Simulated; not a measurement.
Sn started on a Ba site in cubic perovskite BaZrO3, 40 atoms, charge +2

All numbers come from an electronic-structure code (PAW, plane waves, no spin–orbit coupling) at the single k point (¼, ¼, ¼) without its symmetry partners. The atoms were relaxed with PBEsol in a fixed cell; other functionals are single points on those atoms unless said otherwise. The valence top and gap of the host come from its small cell on a dense mesh, with the band extrema sought between the mesh points, lined up by the mean potential, PBEsol gap 3.17 eV, HSE06 gap 4.74 eV. The charge correction uses an assumed dielectric constant of 40.

Relaxed structure:

```
Ba Sn Zr O
1.0
     8.36196    0.00000    0.00000
     0.00000    8.36196    0.00000
     0.00000    0.00000    8.36196
Ba Sn Zr O
7 1 8 24
Direct
  0.99506 0.98614 0.99071
  0.99917 0.99259 0.50684
  0.99886 0.51221 0.98638
  0.99867 0.50326 0.50292
  0.50082 0.99131 0.00159
  0.49990 0.98338 0.50985
  0.49962 0.51130 0.99229
  0.48475 0.40632 0.44503
  0.23718 0.23810 0.23802
  0.24556 0.25542 0.74566
  0.25128 0.74872 0.25605
  0.25187 0.74946 0.74892
  0.75738 0.23871 0.24552
  0.75517 0.25520 0.74341
  0.74318 0.74726 0.25874
  0.74669 0.74805 0.74886
  0.28218 0.26519 0.99795
  0.24505 0.25785 0.49245
  0.24567 0.73986 0.00761
  0.24376 0.77048 0.50363
  0.72235 0.26915 0.00051
  0.77494 0.23665 0.49629
  0.75181 0.73367 0.00963
  0.75713 0.77825 0.50505
  0.99935 0.29136 0.22943
  0.00272 0.23680 0.75819
  0.99758 0.70793 0.25559
  0.00034 0.77735 0.75648
  0.49911 0.22041 0.28351
  0.50417 0.31471 0.67054
  0.49814 0.78853 0.24758
  0.50050 0.74692 0.76406
  0.21683 0.00063 0.24217
  0.27528 0.01126 0.75910
  0.31398 0.49747 0.29150
  0.22565 0.50510 0.75170
  0.77662 0.99923 0.23844
  0.72875 0.01017 0.76784
  0.67641 0.49458 0.31038
  0.78115 0.50516 0.74850
```

Chemical potentials μ are those of reference phases of the elements at zero temperature by the same functional (the usual solids, diamond for C, grey Sn, and the molecules H2, N2, O2, F2, Cl2, Br2 and S8).

| functional | E(defect) − E(host) − Σ nμ + q·E_VBM (eV) | monopole (eV) | alignment (eV) | formation energy at E_F = VBM (eV) | moment (μB) | wall time, shared host |
| --- | --- | --- | --- | --- | --- | --- |
| PBEsol | 3.08 | 0.24 | -0.24 | 3.08 | 0 (no spin) | 61 s on 7 threads of Neoverse-V2 (relaxation) |
| HSE06 | 1.65 | 0.24 | -0.23 | 1.66 | 0 (no spin) | 110 s on 7 threads of Neoverse-V2 |

Question: How does the monopole term follow by hand for this cubic cell?

Answer: q²·α·e²/(4πε₀)/(2εL) with the Madelung constant α = 2.837 and e²/4πε₀ = 14.40 eV·Å: 4 × 2.837 × 14.40 / (2 × 40 × 8.362) = 0.24 eV.

HSE06 one-electron levels near the gap (the ten most localised at most), from the host's valence top, not corrected for the charge's images:

```
level (eV)  spin  filling  atoms sharing it  element of the atom with most weight
     -0.22  both     2.00               9.2                                     O
      3.40  both     0.00               5.0                                    Sn
```

All elements are taken at their own reference at once; growth conditions shift these energies, within the limits that competing phases set.

The ideal cubic host may itself distort, and that gain is in these energies.

One k point and a cell of this size can leave errors of several tenths of an eV in such numbers.
